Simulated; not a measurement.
**NaF (001) on Nb(100): work function and capacitance**

Aim: how a film of NaF (001) changes the work function of Nb(100), and how thick it looks to a field.

Program: an electronic-structure code. Level of theory: plane-wave DFT, PBEsol, built-in PAW, in the first sound run; inputs show where later runs differ. Results are calculated unless marked as measured.

## 1. Set-up

The cell holds 5 atoms: 5 Nb. Its edges and angles: a = 3.274 Å, b = 3.274 Å, c = 24.642 Å, α = 90.0°, β = 90.0°, γ = 90.0°. Vacuum lies along c.

## 2. The bare metal

The metal alone, strained to the film's lattice, gives the work function from which the change is counted. The dipole correction removes the false field that a one-sided slab makes across the periodic vacuum, so each face gets a flat vacuum level of its own.

Contents of input.yaml:

```yaml
crystal:
  lattice:
    - [3.2739044, 0.0, 0.0]
    - [0.0, 3.2739044, 0.0]
    - [0.0, 0.0, 24.6420523248]
  atoms:
    - { symbol: Nb, position: [0.0, 0.0, 0.3652293194] }
    - { symbol: Nb, position: [0.5, 0.5, 0.4326146597] }
    - { symbol: Nb, position: [0.0, 0.0, 0.5] }
    - { symbol: Nb, position: [0.5, 0.5, 0.5673853403] }
    - { symbol: Nb, position: [0.0, 0.0, 0.6347706806] }
kpoints:
  mp_grid: { grid: [10, 10, 1] }
hamiltonian:
  xc: pbesol
scf:
  occupations: { method: fermi_dirac, width: 0.1 }
  convergence: { dr2_threshold: 1.0e-09 }
efield:
  axis: 3
  dipole_correction: true
  ramp_position: 0.97
  ramp_width: 0.06
relax:
  f_tol: 0.01
  max_steps: 90
  constraints: [{ sites: [0, 1] }]
output:
  write_potential: true
  write_density: true
  volumetric_format: npy
```

Command:

```
dft run input.yaml --threads 8 --pin off --max-ram 12288MiB --backend cpu --events-out ev --progress --plain --runs-dir out
```

Numbers of over 12 decimals in the logs are rounded to 6 here.

Log:

```text
Engine: dft, aarch64-unknown-linux-gnu
Pseudopotentials: kind: paw
Pseudopotential: Nb, paw, valence charge 13, recommended cutoff 420 eV (normal), Nb.paw
Functional definition: PBEsol
  exchange = pbesol_x
  correlation = pbesol_c
Crystal: 5 atoms, lattice volume = 264.125 Å³
Basis set: ecut = 420 eV, 5211 PW (Γ), exchange–correlation on 48×48×360 points (8 copies of the dense FFT grid, shifted against one another)
Bands: 39, of which v1, the nominal top of the filled ones, is band 33 counted from 1 (32 counted from 0)
Symmetry: 8 space group operations
k-points: 21 of 100
Non-local potential: Nb, projectors of the file, l = 0: 3, l = 1: 2, l = 2: 2, l = 3: 1
PAW form: soft (Blöchl's): semilocal exchange-correlation on the pseudo side does not see the compensation charge
PAW frozen core: Nb, regenerated for the run's functional, and the local potential with it (the file was generated under x = pbe(κ = 0.804, μ = 0.219515), c = pbe(β = 0.066725))
PAW one-centre angular grid: Nb, 590 points (default); XC on 64 Gauss nodes
Initial density: superposition of atomic densities (neutral atoms: chi_scale 0, normalization atom), corrected by the library's trained network
Initial wavefunctions: pseudopotential atomic-orbital guess
Functional: x = pbesol(κ = 0.804, μ = 0.123457), c = pbesol(β = 0.046)
SCF iter   1: F=—  HF=-22473.598162 eV  |F-HF|=—  |Δ(HF+E_count)|=         —  Δρ=9.47e-3  dr2=3.24e0  ethr=1.77e-3  p=0.000 e·Å  D=3.06e-14 V/Å  ΔV_dip=-0.00 eV  dr2_dipole=2.78e-8  V_vac-E_F(+/−)=4.13/4.13 eV  ⟨swp⟩=8.4  Hψ=3871  notcnv=0
efield: sawtooth ramp at fractional position 0.9700 (set: `efield.ramp_position`, or a place that a band, a saddle search or an elastic batch's reference lends), width 0.0600; the density the first Hamiltonian is built on has a dipole p = 0.000 e·Å; the dipole correction subtracts the counter field D = 3.06e-14 V/Å, which shifts the + side's vacuum level by -0.00 eV against the − side's; the planar-averaged density in the ramp window peaks in size at 1.7e-5 e/Å³
preconditioner: auto → LDOS  [metal: Δε(μ)=0.019 eV  Ē_g=2.954 eV  σ=0.100 eV  W_gap=0.05  n_scr=44 (ndim 8)  ℏωp=11.4 eV  f_vac=0.572  D(μ)=6.39/eV (n_scr^D=44)  β→1.0]
SCF iter   2: F=—  HF=-22473.507749 eV  |F-HF|=—  |Δ(HF+E_count)|=   9.04e-2  Δρ=5.13e-3  dr2=8.51e-1  ethr=1.77e-3  p=-0.000 e·Å  D=-2.52e-6 V/Å  ΔV_dip=0.00 eV  dr2_dipole=1.05e-8  V_vac-E_F(+/−)=3.72/3.72 eV  ⟨swp⟩=2.8  Hψ=1165  notcnv=0
SCF iter   3: F=—  HF=-22473.482127 eV  |F-HF|=—  |Δ(HF+E_count)|=   2.56e-2  Δρ=6.84e-4  dr2=3.61e-3  ethr=1.31e-3  p=0.000 e·Å  D=3.10e-6 V/Å  ΔV_dip=-0.00 eV  dr2_dipole=9.12e-10  V_vac-E_F(+/−)=3.84/3.84 eV  ⟨swp⟩=2.0  Hψ=922  notcnv=0
SCF iter   4: F=—  HF=-22473.483589 eV  |F-HF|=—  |Δ(HF+E_count)|=   1.46e-3  Δρ=3.19e-4  dr2=7.82e-4  ethr=5.56e-6  p=0.000 e·Å  D=1.62e-6 V/Å  ΔV_dip=-0.00 eV  dr2_dipole=8.56e-11  V_vac-E_F(+/−)=3.82/3.82 eV  ⟨swp⟩=2.4  Hψ=1133  notcnv=0
SCF iter   5: F=—  HF=-22473.483578 eV  |F-HF|=—  |Δ(HF+E_count)|=   1.15e-5  Δρ=9.66e-5  dr2=6.21e-5  ethr=1.20e-6  p=0.000 e·Å  D=8.17e-7 V/Å  ΔV_dip=-0.00 eV  dr2_dipole=2.61e-12  V_vac-E_F(+/−)=3.82/3.82 eV  ⟨swp⟩=2.0  Hψ=1076  notcnv=0
SCF iter   6: F=—  HF=-22473.483573 eV  |F-HF|=—  |Δ(HF+E_count)|=   4.58e-6  Δρ=2.73e-5  dr2=1.70e-5  ethr=9.55e-8  p=0.000 e·Å  D=2.12e-7 V/Å  ΔV_dip=-0.00 eV  dr2_dipole=2.74e-13  V_vac-E_F(+/−)=3.83/3.83 eV  ⟨swp⟩=2.6  Hψ=1146  notcnv=0
SCF iter   7: F=—  HF=-22473.483576 eV  |F-HF|=—  |Δ(HF+E_count)|=   2.68e-6  Δρ=1.04e-5  dr2=1.17e-6  ethr=2.62e-8  p=0.000 e·Å  D=1.16e-8 V/Å  ΔV_dip=-0.00 eV  dr2_dipole=6.62e-13  V_vac-E_F(+/−)=3.83/3.83 eV  ⟨swp⟩=2.0  Hψ=1028  notcnv=0
SCF iter   8: F=—  HF=-22473.483659 eV  |F-HF|=—  |Δ(HF+E_count)|=   8.31e-5  Δρ=4.04e-6  dr2=2.00e-7  ethr=1.80e-9  p=0.000 e·Å  D=1.88e-8 V/Å  ΔV_dip=-0.00 eV  dr2_dipole=9.27e-13  V_vac-E_F(+/−)=3.83/3.83 eV  ⟨swp⟩=2.1  Hψ=1130  notcnv=0
SCF iter   9: F=—  HF=-22473.483659 eV  |F-HF|=—  |Δ(HF+E_count)|=   4.32e-8  Δρ=1.91e-6  dr2=3.51e-8  ethr=3.08e-10  p=0.000 e·Å  D=1.02e-10 V/Å  ΔV_dip=-0.00 eV  dr2_dipole=3.15e-15  V_vac-E_F(+/−)=3.83/3.83 eV  ⟨swp⟩=2.3  Hψ=1241  notcnv=0
SCF iter  10: F=—  HF=-22473.483659 eV  |F-HF|=—  |Δ(HF+E_count)|=   6.86e-9  Δρ=4.46e-7  dr2=1.03e-9  ethr=5.41e-11  p=-0.000 e·Å  D=-1.49e-9 V/Å  ΔV_dip=0.00 eV  dr2_dipole=3.64e-15  V_vac-E_F(+/−)=3.83/3.83 eV  ⟨swp⟩=2.3  Hψ=1285  notcnv=0
SCF iter  11: F=-22473.483659 eV  HF=-22473.483659 eV  |F-HF|=3.64e-12  |Δ(HF+E_count)|=   2.52e-9  Δρ=1.40e-7  dr2=1.22e-10  ethr=1.54e-12  p=-0.000 e·Å  D=-5.66e-10 V/Å  ΔV_dip=0.00 eV  dr2_dipole=1.99e-15  V_vac-E_F(+/−)=3.83/3.83 eV  ⟨swp⟩=8.8  Hψ=5080  notcnv=0
SCF 1 converged in 11 iterations: F = -22473.483659 eV  dr2 = 1.22e-10
  greatest PAW one-centre occupation: 0.998 electrons in one spin orbital (limit 2), on the Nb atom at site 1 (counted from 0), in its partial waves of l = 0
relax step   1: F+E_penalty+E_count = -22473.48365895 eV  Δ(F+E_penalty+E_count) = +0.000e0 eV  max|allowed force component| = 1.373e0 eV/Å  Δτ_max = 0.0000 Å  (11 SCF iters, accepted)
Initial density: handed on by an earlier stage of this run
Initial wavefunctions: those handed on with the density
iter 1 solved again at ethr=2.71e-3 eV; its pass at ethr=3.10e-3 eV (dr2=1.76e0 eV) is discarded
SCF iter   1: F=—  HF=-22473.770277 eV  |F-HF|=—  |Δ(HF+E_count)|=         —  Δρ=1.29e-2  dr2=2.30e0  ethr=2.71e-3  p=0.000 e·Å  D=5.27e-8 V/Å  ΔV_dip=-0.00 eV  dr2_dipole=4.09e-1  V_vac-E_F(+/−)=3.90/3.90 eV  ⟨swp⟩=1.0  Hψ=3027  notcnv=0
efield: sawtooth ramp at fractional position 0.9700 (set: `efield.ramp_position`, or a place that a band, a saddle search or an elastic batch's reference lends), width 0.0600; the density the first Hamiltonian is built on has a dipole p = 0.000 e·Å; the dipole correction subtracts the counter field D = 5.27e-8 V/Å, which shifts the + side's vacuum level by -0.00 eV against the − side's; the planar-averaged density in the ramp window peaks in size at 2.9e-7 e/Å³
preconditioner: auto → LDOS  [metal: Δε(μ)=0.022 eV  Ē_g=2.976 eV  σ=0.100 eV  W_gap=0.06  n_scr=44 (ndim 8)  ℏωp=11.4 eV  f_vac=0.574  D(μ)=6.21/eV (n_scr^D=36)  β→1.0]
SCF iter   2: F=—  HF=-22473.656231 eV  |F-HF|=—  |Δ(HF+E_count)|=   1.14e-1  Δρ=5.86e-3  dr2=1.71e-1  ethr=2.71e-3  p=0.009 e·Å  D=6.16e-3 V/Å  ΔV_dip=-0.15 eV  dr2_dipole=3.35e-3  V_vac-E_F(+/−)=3.71/3.86 eV  ⟨swp⟩=2.0  Hψ=1171  notcnv=0
[...]
SCF iter   7: F=—  HF=-22473.650002 eV  |F-HF|=—  |Δ(HF+E_count)|=   1.11e-5  Δρ=1.32e-5  dr2=2.35e-6  ethr=4.77e-8  p=0.008 e·Å  D=5.51e-3 V/Å  ΔV_dip=-0.14 eV  dr2_dipole=1.02e-7  V_vac-E_F(+/−)=3.70/3.83 eV  ⟨swp⟩=2.0  Hψ=1021  notcnv=0
SCF iter   8: F=—  HF=-22473.650088 eV  |F-HF|=—  |Δ(HF+E_count)|=   8.54e-5  Δρ=4.79e-6  dr2=1.21e-7  ethr=3.62e-9  p=0.008 e·Å  D=5.41e-3 V/Å  ΔV_dip=-0.13 eV  dr2_dipole=1.65e-9  V_vac-E_F(+/−)=3.70/3.83 eV  ⟨swp⟩=2.2  Hψ=1252  notcnv=0
SCF iter   9: F=—  HF=-22473.650088 eV  |F-HF|=—  |Δ(HF+E_count)|=   1.47e-7  Δρ=2.56e-6  dr2=5.80e-8  ethr=1.86e-10  p=0.008 e·Å  D=5.36e-3 V/Å  ΔV_dip=-0.13 eV  dr2_dipole=5.35e-9  V_vac-E_F(+/−)=3.70/3.83 eV  ⟨swp⟩=2.8  Hψ=1648  notcnv=0
SCF iter  10: F=—  HF=-22473.650088 eV  |F-HF|=—  |Δ(HF+E_count)|=   1.42e-8  Δρ=5.88e-7  dr2=4.37e-9  ethr=8.92e-11  p=0.008 e·Å  D=5.36e-3 V/Å  ΔV_dip=-0.13 eV  dr2_dipole=3.91e-10  V_vac-E_F(+/−)=3.70/3.83 eV  ⟨swp⟩=2.1  Hψ=1110  notcnv=0
SCF iter  11: F=-22473.650088 eV  HF=-22473.650088 eV  |F-HF|=1.96e-10  |Δ(HF+E_count)|=   2.69e-9  Δρ=1.48e-7  dr2=2.65e-10  ethr=1.54e-12  p=0.008 e·Å  D=5.35e-3 V/Å  ΔV_dip=-0.13 eV  dr2_dipole=4.12e-12  V_vac-E_F(+/−)=3.70/3.83 eV  ⟨swp⟩=9.0  Hψ=5238  notcnv=0
SCF 3 converged in 11 iterations: F = -22473.650088 eV  dr2 = 2.65e-10
relax step   3: F+E_penalty+E_count = -22473.65008784 eV  Δ(F+E_penalty+E_count) = -1.579e-2 eV  max|allowed force component| = 4.040e-1 eV/Å  Δτ_max = 0.1937 Å  (11 SCF iters, accepted)
[...]
relax step   4: F+E_penalty+E_count = -22473.66826860 eV  Δ(F+E_penalty+E_count) = -1.818e-2 eV  max|allowed force component| = 5.264e-2 eV/Å  Δτ_max = 0.0886 Å  (11 SCF iters, accepted)
SCF iter   1: F=—  HF=-22473.668475 eV  |F-HF|=—  |Δ(HF+E_count)|=         —  Δρ=4.12e-4  dr2=1.24e-3  ethr=8.66e-5  p=0.008 e·Å  D=5.64e-3 V/Å  ΔV_dip=-0.14 eV  dr2_dipole=6.94e-6  V_vac-E_F(+/−)=3.70/3.84 eV  ⟨swp⟩=1.7  Hψ=1182  notcnv=0
efield: sawtooth ramp at fractional position 0.9700 (set: `efield.ramp_position`, or a place that a band, a saddle search or an elastic batch's reference lends), width 0.0600; the density the first Hamiltonian is built on has a dipole p = 0.008 e·Å; the dipole correction subtracts the counter field D = 5.64e-3 V/Å, which shifts the + side's vacuum level by -0.14 eV against the − side's; the planar-averaged density in the ramp window peaks in size at 2.6e-7 e/Å³
preconditioner: auto → LDOS  [metal: Δε(μ)=0.037 eV  Ē_g=2.970 eV  σ=0.100 eV  W_gap=0.09  n_scr=44 (ndim 8)  ℏωp=11.4 eV  f_vac=0.578  D(μ)=6.11/eV (n_scr^D=36)  β→1.0]
SCF iter   2: F=—  HF=-22473.668383 eV  |F-HF|=—  |Δ(HF+E_count)|=   9.26e-5  Δρ=1.68e-4  dr2=2.02e-4  ethr=1.90e-6  p=0.009 e·Å  D=5.86e-3 V/Å  ΔV_dip=-0.14 eV  dr2_dipole=1.22e-5  V_vac-E_F(+/−)=3.69/3.83 eV  ⟨swp⟩=2.1  Hψ=1190  notcnv=0
SCF iter   3: F=—  HF=-22473.668375 eV  |F-HF|=—  |Δ(HF+E_count)|=   7.72e-6  Δρ=4.91e-5  dr2=2.41e-5  ethr=3.10e-7  p=0.008 e·Å  D=5.72e-3 V/Å  ΔV_dip=-0.14 eV  dr2_dipole=6.84e-7  V_vac-E_F(+/−)=3.69/3.83 eV  ⟨swp⟩=2.0  Hψ=1086  notcnv=0
SCF iter   4: F=—  HF=-22473.668364 eV  |F-HF|=—  |Δ(HF+E_count)|=   1.10e-5  Δρ=1.30e-5  dr2=1.26e-6  ethr=3.70e-8  p=0.008 e·Å  D=5.74e-3 V/Å  ΔV_dip=-0.14 eV  dr2_dipole=3.22e-7  V_vac-E_F(+/−)=3.69/3.83 eV  ⟨swp⟩=2.8  Hψ=1184  notcnv=0
SCF iter   5: F=—  HF=-22473.668447 eV  |F-HF|=—  |Δ(HF+E_count)|=   8.23e-5  Δρ=3.16e-6  dr2=8.14e-8  ethr=1.94e-9  p=0.008 e·Å  D=5.74e-3 V/Å  ΔV_dip=-0.14 eV  dr2_dipole=2.62e-8  V_vac-E_F(+/−)=3.69/3.83 eV  ⟨swp⟩=2.4  Hψ=1196  notcnv=0
SCF iter   6: F=—  HF=-22473.668447 eV  |F-HF|=—  |Δ(HF+E_count)|=   2.15e-8  Δρ=1.34e-6  dr2=1.93e-8  ethr=1.25e-10  p=0.008 e·Å  D=5.74e-3 V/Å  ΔV_dip=-0.14 eV  dr2_dipole=4.22e-9  V_vac-E_F(+/−)=3.69/3.83 eV  ⟨swp⟩=2.0  Hψ=1263  notcnv=0
SCF iter   7: F=—  HF=-22473.668447 eV  |F-HF|=—  |Δ(HF+E_count)|=   3.26e-9  Δρ=4.34e-7  dr2=2.39e-9  ethr=2.97e-11  p=0.008 e·Å  D=5.73e-3 V/Å  ΔV_dip=-0.14 eV  dr2_dipole=3.56e-10  V_vac-E_F(+/−)=3.69/3.83 eV  ⟨swp⟩=2.0  Hψ=999  notcnv=0
SCF iter   8: F=-22473.668447 eV  HF=-22473.668447 eV  |F-HF|=1.09e-11  |Δ(HF+E_count)|=  7.20e-10  Δρ=8.06e-8  dr2=3.87e-11  ethr=1.54e-12  p=0.008 e·Å  D=5.73e-3 V/Å  ΔV_dip=-0.14 eV  dr2_dipole=2.58e-12  V_vac-E_F(+/−)=3.69/3.83 eV  ⟨swp⟩=8.8  Hψ=5060  notcnv=0
SCF 5 converged in 8 iterations: F = -22473.668447 eV  dr2 = 3.87e-11
relax step   5: F+E_penalty+E_count = -22473.66844657 eV  Δ(F+E_penalty+E_count) = -1.780e-4 eV  max|allowed force component| = 4.900e-3 eV/Å  Δτ_max = 0.0073 Å  (8 SCF iters, accepted)
NSCF: frozen V_eff on 21 k-points
the band table was solved once a step of the walk had ended and its energy, with any forces and stress, was formed, with the checks that follow a solve (3626 applications of the Hamiltonian). They found nothing against the state; the energy, forces and stress were not computed again (output.eigenvalues in the input reference)
WARN: The output density's exchange-correlation potential varies sharply where the density is thin. Do not read a vacuum level from v_tot or v_xc, or from such a field of the output density. On a cell that repeats whose density bears no net charge and no dipole along the vacuum's axis use v_es (v_loc + v_h of the components); under efield.dipole_correction with no amplitude use v_es + v_field, which holds any externa [...]
SCF converged after 8 iterations
Free energy (F): -22473.668447 eV
Harris-Foulkes:  -22473.668447 eV  (|F-HF|=1.09e-11)
Internal energy: -22473.463031 eV  (E = F + TS)
E sigma→0 (E₀):  -22473.565739 eV
Entropy (-TS):   -0.205416 eV (-41.083 meV/atom)
Fermi energy:    3.727744 eV
Dipole field:    D = 0.005732 V/Å  (p = 0.008366 e·Å, saw-weighted, corrected)
Work function:   Φ+ = 3.6935 eV   Φ− = 3.8347 eV
Levels:          The Fermi level and band energies are counted from a zero that moves with the ramp; work functions are not
--- Per-component energies (eV) ---
  E_band       = -1263.049289
  E_kinetic    = 1970.438082
  E_local      = -70421.148911  (includes V_loc(G=0)·N_el)
  E_nonlocal   = 611.425695
  E_hartree    = 34089.278591
  E_xc         = -868.014876
  E_vxc        = -1056.684303  (∫ρ·V_xc dr)
  E_paw        = -15089.721832  (= ΣΔE_a)
  E_vpaw       = -545.662792  (= ΣTr[D̂ρ^β])
  E_aug_tail   = 0.000030  (compensation charges beyond the density's cutoff)
  E_efield     = 0.000024  (sawtooth field / dipole correction)
  E_vefield    = 0.024769  (∫n·V_field dr)
  E_ewald      = 27233.336622
  E_core_change = 0.943545  (= ΣΔE_core)
  E_smearing   = -0.205416  (= −TS)
  E_closure    = -0.000000  (closes the sum)
  Σ components = -22473.668447   (vs F -22473.668447, Δ=0.00e0)
--- Forces (eV/Å), atoms counted from 1 ---
  atom   1  Nb     0.00000000     0.00000000     1.47298643
  atom   2  Nb     0.00000000     0.00000000    -1.47420059
  atom   3  Nb    -0.00000000     0.00000000    -0.00332645
  atom   4  Nb    -0.00000000     0.00000000     0.00490004
  atom   5  Nb    -0.00000000     0.00000000    -0.00035730
  max |Σ_I F_I| component: 2.12e-6 eV/Å
--- Band table (eV; the first three rows and the last of 21) ---
  k-point 0: bands = [... 29 lower, 3.9044, 3.9044, 3.9193, 3.9224, 4.1176, 4.1176, 4.5047, 4.6282, ... 2 higher]
  k-point 1: bands = [... 29 lower, 3.5127, 3.6820, 3.7761, 3.9281, 4.1050, 4.2613, 4.3180, 4.5699, ... 2 higher]
  k-point 2: bands = [... 29 lower, 3.1126, 3.1411, 3.5754, 3.8070, 3.9826, 4.0486, 4.6934, 5.0391, ... 2 higher]
  k-point 20: bands = [... 29 lower, 2.7163, 2.7163, 3.9321, 3.9321, 6.0134, 6.0140, 6.0140, 6.0716, ... 2 higher]
--- Relaxed structure (5 steps of the walk, 5 accepted, 0 SCFs on fresh bases) ---
  F+E_penalty+E_count = -22473.66844657 eV   max|allowed force component| = 4.900e-3 eV/Å
  atoms:
    - { symbol: Nb, position: [0.0, 0.0, 0.365229] }
    - { symbol: Nb, position: [0.5, 0.5, 0.432615] }
    - { symbol: Nb, position: [0, 0.0, 0.498430] }
    - { symbol: Nb, position: [0.5, 0.5, 0.566288] }
    - { symbol: Nb, position: [0, 0.0, 0.623974] }
```

It took 11 s on 8 threads of Arm Neoverse V2, shared host; peak memory 0.78 GiB; 82 s of CPU time.

Relaxation path:

```tsv
step	energy less that of the first step (eV)	largest force component (eV/Å)
1	0.0000	1.3735
2	-0.1506	0.7310
3	-0.1664	0.4040
4	-0.1846	0.0526
5	-0.1848	0.0049
```

The run keeps the 8 symmetry operations that it works with, so distortions that break them were not tested.

The atoms that moved most (Å):

```tsv
atom	dx	dy	dz	length
Nb5	0.000	0.000	-0.266	0.266
Nb3	0.000	0.000	-0.039	0.039
Nb4	0.000	0.000	-0.027	0.027
```

This step gave:

```yaml
energy_at_zero_smearing: -22473.5657 eV
work_function_upper_face: 3.693 eV
work_function_lower_face: 3.835 eV
dipole_along_the_normal: 0.008366 e·Å
step_between_the_vacuum_levels: -0.1412 eV
```

Running mean over 1.661 and then 2.315 Å of the planar mean; the ramp of the sawtooth is left out. The electron's electrostatic potential energy less the Fermi level by z:

```tsv
z (Å)	electron's electrostatic potential energy less the Fermi level (eV)
4	3.83
5	3.81
6	3.59
7	1.88
8	-3.39
9	-8.90
10	-11.0
11	-11.3
12	-11.3
13	-11.3
14	-12.1
15	-11.4
16	-6.13
17	0.196
18	3.19
19	3.64
20	3.69
21	3.69
```

The relaxation took 5 steps and lowered the energy by 0.18 eV; the largest force on the free atoms ends at 0.0049 eV/Å.

The work function of the upper face is 3.69 eV.

(Part 1 of 4 ends here.)

[Logs are printed without paths, hosts, clocks, repeated set-up lines and the standing remarks that a program may print on its own settings, such as how far it seeks lower states.]

[Hosts, paths, dates, database ids (printed as entryN), source tags and the programs' standing remarks are cut or masked in the printed files.]

[Maps of the electrostatic potential energy from the program leave out the sawtooth potential of an applied field or a dipole correction, so their vacuum need not be flat; planar profiles and work functions include it.]
